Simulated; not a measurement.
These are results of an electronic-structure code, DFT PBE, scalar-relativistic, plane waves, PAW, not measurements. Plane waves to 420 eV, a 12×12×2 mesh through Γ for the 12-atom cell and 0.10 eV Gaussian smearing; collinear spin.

Formation energies are uncorrected and count from the elements' standard states at the same level.

Question: Suggest a trial structure for a hexagonal metal that holds S and 2 more elements, with a formation energy near −0.89 eV/atom and a density near 3.9 g/cm³, in a cell of 12 atoms. Its symmetry should be P-6m2 (No. 187).

Answer: VMo3S8, space group P-6m2 (No. 187). V is surrounded by 6 S at 2.36 Å; Mo on a site of symmetry -6m2 is surrounded by 6 S at 2.41 Å; around Mo on a site of symmetry 3m lie 6 S at 2.41 Å; S on its first site is surrounded by 3 V at 2.36 Å; 3 more sites not described.

```cif
data_structure
_symmetry_space_group_name_H-M 'P-6m2'
_symmetry_Int_Tables_number 187
_cell_length_a 3.1847
_cell_length_b 3.1847
_cell_length_c 28.9259
_cell_angle_alpha 90.000
_cell_angle_beta 90.000
_cell_angle_gamma 120.000
_cell_volume 254.07
loop_
_atom_site_label
_atom_site_type_symbol
_atom_site_symmetry_multiplicity
_atom_site_Wyckoff_symbol
_atom_site_fract_x
_atom_site_fract_y
_atom_site_fract_z
_atom_site_occupancy
V1 V 1 a 0.00000 0.00000 0.00000 1
Mo1 Mo 1 b 0.00000 0.00000 0.50000 1
Mo2 Mo 2 g 0.00000 0.00000 0.24485 1
S1 S 2 h 0.33333 0.66667 0.05142 1
S2 S 2 h 0.33333 0.66667 0.55401 1
S3 S 2 i 0.66667 0.33333 0.19084 1
S4 S 2 i 0.66667 0.33333 0.70114 1
```

* Volume per atom: 21.2 Å³
* Density: 3.9 g/cm³
* Formation energy: −0.89 eV/atom
* Gap on the 12×12×2 mesh of the 12-atom cell: 0 eV (a metal)
* Net moment per atom: 0.08 μB
* Moment by site: V 0.8 μB

It was reached by relaxing an invented guess, and it needn't be the stable form of this composition. Other answers may fit too; this one was computed.

No dispersion correction is applied, so the spacing and binding between layers, chains or molecules are poorly described. No Hubbard U is applied to the 3d shell of V. The reference form of S is held partly by dispersion forces, which this level lacks. The magnetic state reached may not be the lowest. Symmetry constrained the relaxation, so the result can be a saddle point. Site moments count only spheres around the atoms; the net moment includes the space between them.

Wall times with 12 atoms in the input, where recorded: PBE single point, 19 s; PBE cell relaxation (2 runs), 2 to 2.5 min each. They ran on 4 threads of Intel Xeon at 2.7 GHz. Launch command: `dft run input.yaml --threads 4 --pin off --max-ram 8192MiB --backend cpu --events-out ev --progress --plain --runs-dir out`. This isn't a like-for-like benchmark. The hosts were shared, and the program was a development build.
